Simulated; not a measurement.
# TaS3 (element-swapped structure): how the settings move a single-point run

How sensitive is a single-point run of TaS3 (element-swapped structure) to its settings? A reference run comes first, then four runs with altered input.

Computed with an electronic-structure code (reference: DFT r2SCAN, plane waves, PAW, scalar-relativistic, no spin polarisation, unless a step's input says otherwise).

**1. The starting structure**

Symmetry: P1, No. 1, triclinic system. The conventional cell has a = 3.292 Å, b = 3.351 Å, c = 17.250 Å, α = 88.48°, β = 86.76°, γ = 61.04°. Ta (site symmetry 1) has 6 S at 2.16 to 2.81 Å as nearest neighbours. Ta (site symmetry 1) has 6 S at 2.33 to 2.71 Å as nearest neighbours. Around S (site symmetry 1) lie 3 Ta at 2.16 to 2.64 Å. S (site symmetry 1) is surrounded by 3 Ta at 2.47 to 2.71 Å and 1 S at 2.61 Å. Around S (site symmetry 1) lie 3 Ta at 2.55 to 2.81 Å and 1 S at 2.59 Å. S (site symmetry 1) has 3 Ta at 2.33 to 2.41 Å as nearest neighbours. Around S (site symmetry 1) lie 2 S at 2.72 to 2.92 Å. S (site symmetry 1) is surrounded by 2 S at 2.59 to 2.61 Å.

Structure file:

```cif
data_structure
_symmetry_space_group_name_H-M 'P 1'
_symmetry_Int_Tables_number 1
_cell_length_a 3.2924
_cell_length_b 3.3511
_cell_length_c 17.2501
_cell_angle_alpha 88.484
_cell_angle_beta 86.763
_cell_angle_gamma 61.040
_cell_volume 166.26
loop_
_atom_site_label
_atom_site_type_symbol
_atom_site_fract_x
_atom_site_fract_y
_atom_site_fract_z
_atom_site_occupancy
Ta1 Ta 0.38107 0.31469 0.24819 1
Ta2 Ta 0.66749 0.64453 0.75707 1
S1 S 0.94597 0.01932 0.16100 1
S2 S 0.97274 0.98352 0.65666 1
S3 S 0.08560 0.96861 0.35533 1
S4 S 0.99026 0.96887 0.83634 1
S5 S 0.99062 0.07386 0.00358 1
S6 S 0.00369 0.00856 0.50538 1
```

**2. Baseline**

input.yaml reads:

```yaml
crystal:
  lattice:
    - [1.65711368, 2.84341946, 0.09268666]
    - [-1.7165664, 2.87774492, 0.04438672]
    - [0.25473702, 0.41738849, 17.24316483]
  atoms:
    - { symbol: Ta, position: [0.381071, 0.314688, 0.248187] }
    - { symbol: Ta, position: [0.667494, 0.644527, 0.757068] }
    - { symbol: S, position: [0.945969, 0.019317, 0.161004] }
    - { symbol: S, position: [0.972739, 0.983525, 0.656658] }
    - { symbol: S, position: [0.085601, 0.968609, 0.355326] }
    - { symbol: S, position: [0.990265, 0.968867, 0.836343] }
    - { symbol: S, position: [0.99062, 0.073862, 0.003577] }
    - { symbol: S, position: [0.003686, 0.008562, 0.505378] }
kpoints:
  mp_grid: { grid: [6, 6, 1], shift: [0.0, 0.5, 0.5] }
magnetization:
  spin_polarized: false
scf:
  occupations: { method: fermi_dirac }
hamiltonian:
  pseudopotentials: { kind: paw }
  xc: r2scan
basis:
  ecutwfc: 500
output:
  forces: true
  stress: true
  eigenvalues: true
```

Started as:

```bash
> dft run input.yaml --threads 1 --pin off --max-ram 2560MiB --backend cpu --events-out ev --progress --plain --runs-dir out
```

Log, cut to the lines that bear on the results:

```text
Warning: RAYON_NUM_THREADS=1 ignored (pool sized by the plan → 1); use --threads N
[...]
Pseudopotentials: kind: paw
Pseudopotential: Ta, paw, valence charge 13, recommended cutoff 500 eV (meta_gga), Ta.paw
Pseudopotential: S, paw, valence charge 6, recommended cutoff 500 eV (meta_gga), S.paw
Functional definition: r2SCAN
[...]
Crystal: 8 atoms, lattice volume = 166.258 Å³
Basis set: ecut = 500 eV, 4177 PW (Γ), exchange–correlation on 100×100×512 points (64 copies of the dense FFT grid, shifted against one another)
Bands: 39, of which v1, the nominal top of the filled ones, is band 31 counted from 1 (30 counted from 0)
Symmetry: 1 space group operations
Space group: P1 (ITA 1), of the structure as read, at distance tolerance 5.5e-5 Å
[...]
Entropy (-TS):   -0.193538 eV (-24.192 meV/atom)
Fermi energy:    7.998524 eV
[...]
--- Forces (eV/Å), atoms counted from 1 ---
  atom   1  Ta    -3.18948741    -1.53190894     4.32394166
  atom   2  Ta     0.12023398    -0.71406260    -3.69723620
  atom   3  S      3.37962517     1.92999375    -1.93892550
  atom   4  S      0.37768780     0.87457488     0.72218421
  atom   5  S     -0.29599743    -0.41587683    -1.83294235
  atom   6  S     -0.58671523    -0.05861771     2.27693722
  atom   7  S      0.08259454    -0.03975855     0.15757323
  atom   8  S      0.11205476    -0.04435566    -0.01148086
[...]
--- Stress (GPa, compression-positive) ---
        0.267386       2.253579      -6.644922
        2.253579      -0.613280      -4.869060
       -6.644922      -4.869059     -11.740187
  P = ⅓ Tr σ = -4.0287 GPa (-40.287 kbar)
--- Band table (eV; the first three rows and the last of 18) ---
[...]
```

Wall time 40 s (1 thread of Arm Neoverse V1, shared host); peak memory 0.68 GiB.

(Continued in part 2 of 3.)
